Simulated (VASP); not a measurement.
# ScBi (Fm-3m) in VASP: single point with PBE

Aim: the single point of ScBi with PBE.

Everything below comes from runs of VASP 6.6.1. Logs are shortened: lines on timing, memory, paths and dates and some standing lists are left out, and cuts for length are marked.

### 1 The structure

The structure is cubic, space group Fm-3m (No. 225). Conventional cell: a = 6.103 Å, b = 6.103 Å, c = 6.103 Å, α = 90.00°, β = 90.00°, γ = 90.00°. Sc (site symmetry m-3m) has 6 Bi at 3.05 Å as nearest neighbours. Bi (site symmetry m-3m) has 6 Sc at 3.05 Å as nearest neighbours.

The cell was built by a generator and needn't be a form met in nature.

### 2 Single point, PBE

Contents of INCAR:

```
SYSTEM = ScBi
  PREC = Accurate
  ENCUT = 520
  EDIFF = 1E-6
  ISMEAR = -1
  SIGMA = 0.1
  LREAL = .FALSE.
  LASPH = .TRUE.
  NELM = 100
  ALGO = Normal
  ISIF = 2
  LWAVE = .FALSE.
  LCHARG = .FALSE.
  GGA = PE
  NBANDS = 20
```

Contents of KPOINTS:

```
Automatic mesh
0
G
  10 10 10
  0 0 0
```

Contents of POSCAR:

```
ScBi
1.0
    0.0000000000      3.0515620000      3.0515620000
    3.0515620000      0.0000000000      3.0515620000
    3.0515620000      3.0515620000      0.0000000000
Sc Bi
1 1
Direct
    0.0000000000      0.0000000000      0.0000000000
    0.5000000000      0.5000000000      0.5000000000
```

Potentials or basis: VASP PAW PBE potentials, release 64 (Sc_sv, Bi_d).

Launch:

```
$ cat potpaw_PBE.64/Sc_sv/POTCAR potpaw_PBE.64/Bi_d/POTCAR > POTCAR
$ mpirun -np 1 vasp_std > vasp.out
```

OUTCAR:

```text
SYSTEM = ScBi
   PREC = Accurate
   ENCUT = 520
   EDIFF = 1E-6
   ISMEAR = -1
   LREAL = .FALSE.
   LASPH = .TRUE.
   NELM = 100
   ISIF = 2
   GGA = PE

 ion  position               nearest neighbor table
   1  0.000  0.000  0.000-   2 3.05   2 3.05   2 3.05   2 3.05   2 3.05   2 3.05
   2  0.500  0.500  0.500-   1 3.05   1 3.05   1 3.05   1 3.05   1 3.05   1 3.05

  LATTYP: Found a face centered cubic cell.
 ALAT       =     6.1031240000

  Lattice vectors:

 A1 = (   0.0000000000,   3.0515620000,   3.0515620000)
 A2 = (   3.0515620000,   0.0000000000,   3.0515620000)
 A3 = (   3.0515620000,   3.0515620000,   0.0000000000)

Analysis of symmetry for initial positions (statically):
=====================================================================
 Subroutine PRICEL returns:
 Original cell was already a primitive cell.

 Routine SETGRP: Setting up the symmetry group for a
 face centered cubic supercell.

 Subroutine GETGRP returns: Found 48 space group operations
 (whereof 48 operations were pure point group operations)
 out of a pool of 48 trial point group operations.

The static configuration has the point symmetry O_h .

Analysis of symmetry for dynamics (positions and initial velocities):
=====================================================================
 Subroutine PRICEL returns:
 Original cell was already a primitive cell.

 Routine SETGRP: Setting up the symmetry group for a
 face centered cubic supercell.

 Subroutine GETGRP returns: Found 48 space group operations
 (whereof 48 operations were pure point group operations)
 out of a pool of 48 trial point group operations.

The dynamic configuration has the point symmetry O_h .

 Subroutine INISYM returns: Found 48 space group operations
 (whereof 48 operations are pure point group operations),
 and found     1 'primitive' translations

----------------------------------------------------------------------------------------

                                     Primitive cell

  volume of cell :      56.8325

  direct lattice vectors                    reciprocal lattice vectors
     0.000000000  3.051562000  3.051562000    -0.163850513  0.163850513  0.163850513
     3.051562000  0.000000000  3.051562000     0.163850513 -0.163850513  0.163850513
     3.051562000  3.051562000  0.000000000     0.163850513  0.163850513 -0.163850513

  length of vectors
[... 72 lines left out ...]
 SYSTEM =  ScBi
   PREC   = accura    normal or accurate (medium, high low for compatibility)
   ISTART =      0    job   : 0-new  1-cont  2-samecut
   ICHARG =      2    charge: 1-file 2-atom 10-const
   ISPIN  =      1    spin polarized calculation?
   LNONCOLLINEAR =      F non collinear calculations
   LSORBIT =      F    spin-orbit coupling
   LASPH  =      T    aspherical Exc in radial PAW
   ENCUT  =  520.0 eV  38.22 Ry    6.18 a.u.   8.02  8.02  8.02*2*pi/ulx,y,z
   NELM   =    100;   NELMIN=  2; NELMDL= -5     # of ELM steps
   EDIFF  = 0.1E-05   stopping-criterion for ELM
   LREAL  =      F    real-space projection
   EDIFFG = 0.1E-04   stopping-criterion for IOM
   NSW    =      0    number of steps for IOM
   IBRION =     -1    ionic relax: 0-MD 1-quasi-New 2-CG
   NFREE  =      0    steps in history (QN), initial steepest desc. (CG)
   ISIF   =      2    stress and relaxation
   ISYM   =      2    0-nonsym 1-usesym 2-fastsym
   POTIM  = 0.5000    time-step for ionic-motion
   TEBEG  =    0.0;   TEEND  =   0.0 temperature during run
   PSTRESS=    0.0 pullay stress
   NELECT =      26.0000    total number of electrons
   NUPDOWN=      -1.0000    fix difference up-down
   EMIN   =  10.00;   EMAX   =-10.00  energy-range for DOS
   EFERMI =   0.00;   METHOD = LEGACY
   ISMEAR =    -1;   SIGMA  =   0.10  broadening in eV -4-tet -1-fermi 0-gaus
   EFERMI_NEDOS =   21; number of points for ismear=-14 and -15
   IALGO  =     38    algorithm
   IMIX   =      4    mixing-type and parameters
     AMIX     =   0.40;   BMIX     =  1.00
     AMIX_MAG =   1.60;   BMIX_MAG =  1.00
  volume/ion in A,a.u.               =      28.42       191.76
  Fermi-wavevector in a.u.,A,eV,Ry     =   1.261441  2.383779 21.650059  1.591234
  Thomas-Fermi vector in A             =   2.394900
   LORBIT       =      0    0 simple, 1 ext, 2 COOP (PROOUT), +10 PAW based schemes
   GGA     = PE    functional components
   LHFCALC =     F    Hartree Fock is set to
   AEXX    =    0.0000 exact exchange contribution
   IVDW    =     0    specifies the selected vdW correction
   LEPSILON=     F    determine dielectric tensor
   LRPA    =     F    only Hartree local field effects (RPA)
 non-spin polarized calculation
  energy-cutoff  :      520.00
  volume of cell :       56.83
 maximum number of plane-waves:      1544
   NGX = 17   NGY = 17   NGZ = 17

 number of electron      25.9999988 magnetization

 Free energy of the ion-electron system (eV)
  ---------------------------------------------------
  ext. energy  EPLUGINS =         0.00000000
  ---------------------------------------------------
  free energy    TOTEN  =       -11.49112158 eV

  energy without entropy =      -11.47770133  energy(sigma->0) =      -11.48441145

 E-fermi :   5.7771     XC(G=0):  -9.8890

 val. band max:        5.7147409384   @ k =   0.3000   0.3000   0.0000
 cond. band min:       5.8222299454   @ k =   0.5000   0.4000   0.0000
 fundamental gap:      0.1074890070
 Fermi energy:         5.7771291146

 k-point     1 :       0.0000    0.0000    0.0000
  band No.  band energies     occupation
      1     -44.5647      2.00000
      2     -23.1748      2.00000
      3     -23.1748      2.00000
      4     -23.1748      2.00000
      5     -16.3708      2.00000
      6     -16.3708      2.00000
[... 541 lines left out ...]
     19       9.3281      0.00000
     20      12.6004      0.00000

 [... further k-points ...]
[... 5 lines left out ...]
  --------------------------------------------------------------------------------------
  -------------------------------------------------------------------------------------
  Total       -0.6832053     -0.6832053     -0.6832053     -0.0000000      0.0000000      0.0000000
  in kB      -19.2603961    -19.2603961    -19.2603961     -0.0000000      0.0000000      0.0000000
  external PRESSURE =     -19.2603961 kB  Pullay stress =       0.0000000 kB

 VOLUME and BASIS-vectors are now :
 -----------------------------------------------------------------------------
  energy-cutoff  :      520.00
  volume of cell :       56.83
      direct lattice vectors                 reciprocal lattice vectors
     0.000000000  3.051562000  3.051562000    -0.163850513  0.163850513  0.163850513
     3.051562000  0.000000000  3.051562000     0.163850513 -0.163850513  0.163850513
     3.051562000  3.051562000  0.000000000     0.163850513  0.163850513 -0.163850513

 POSITION                                       TOTAL-FORCE (eV/Angst)
 -----------------------------------------------------------------------------------
      0.00000      0.00000      0.00000         0.000000     -0.000000      0.000000
      3.05156      3.05156      3.05156        -0.000000      0.000000     -0.000000
 -----------------------------------------------------------------------------------
    total drift:                                0.000000     -0.000000      0.000000

  FREE ENERGIE OF THE ION-ELECTRON SYSTEM (eV)
  ---------------------------------------------------
  free  energy   TOTEN  =       -11.4911215777 eV

  energy  without entropy=      -11.4777013320  energy(sigma->0) =      -11.48441145
```

Run time: 38 s. Hardware: 1 thread of Intel Xeon Platinum 8488C (Sapphire Rapids), shared host; peak memory 0.2 GiB.

Results:

| Quantity | Value |
| --- | --- |
| Free energy | -11.4911 eV |
| Pressure | -1.9 GPa |
| Band gap on the k mesh | none (metal or under the smearing width) |

Caveat: spin-orbit coupling is left out, which moves the levels of the heavy elements.
